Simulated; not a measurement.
## Lattice dynamics at Γ of AgAlO2 (ordering on rocksalt)

Perturbation theory with PBEsol on the PBEsol cell, ground state and force constants on an 8×8×8 mesh. No spin polarisation and no zero-point or thermal motion; the cell was built from a prototype and may be hypothetical.

It is trigonal, R-3m (No. 166); a = 2.858 Å, c = 17.615 Å in the conventional setting, 10.38 Å³ an atom. Ag has 6 O at 2.56 Å; Al has 6 O at 1.92 Å; O has 3 Al at 1.92 Å and 3 Ag at 2.56 Å.

```cif
data_structure
_symmetry_space_group_name_H-M 'R-3m:H'
_symmetry_Int_Tables_number 166
_cell_length_a 2.8578
_cell_length_b 2.8578
_cell_length_c 17.6146
_cell_angle_alpha 90.000
_cell_angle_beta 90.000
_cell_angle_gamma 120.000
_cell_volume 124.59
loop_
_atom_site_label
_atom_site_type_symbol
_atom_site_symmetry_multiplicity
_atom_site_Wyckoff_symbol
_atom_site_fract_x
_atom_site_fract_y
_atom_site_fract_z
_atom_site_occupancy
Ag1 Ag 3 a 0.00000 0.00000 0.00000 1
Al1 Al 3 b 0.66667 0.33333 0.83333 1
O1 O 6 c 0.33333 0.66667 0.88900 1
```

Optical modes without the longitudinal term (negative means imaginary):

| ω (cm⁻¹) | degeneracy | IR intensity, summed over the level ((D/Å)²/amu) |
| --- | --- | --- |
| -69 | 2 | 2.17 |
| 203 | 1 | 5.36 |
| 385 | 2 | 0.00 |
| 457 | 2 | 41.08 |
| 578 | 1 | 21.73 |
| 602 | 1 | 0.00 |

One optical level at Γ is imaginary (69i cm⁻¹, printed negative). By the program's warning the force constants, and with them frequencies and ε⁰, aren't converged on this mesh, so whether the cell is unstable needs a finer one. Of the real levels 3 are infrared active, the strongest at 457 cm⁻¹.

The clamped-ion dielectric constant comes out as 5.39 along x and y, 6.72 along z. Born charges, averaged over directions: Ag +1.41, Al +3.10, O -2.26 e.

For comparison, on the r2SCAN cell the mean ε∞ is 5.73 with PBE (ground state on 8×8×8; least gap 0.94 eV).

The runs are scalar-relativistic, without spin-orbit coupling.

Run time: the PBEsol phonon run behind this took 6 min of wall time on 2 threads of Arm Neoverse N1, with a peak memory of 1 GiB. Command: `dft run input.yaml --threads 2 --pin off --max-ram 2211MiB --backend cpu --events-out ev --progress --plain --runs-dir out`. The host was shared with other jobs. The program was a development build.
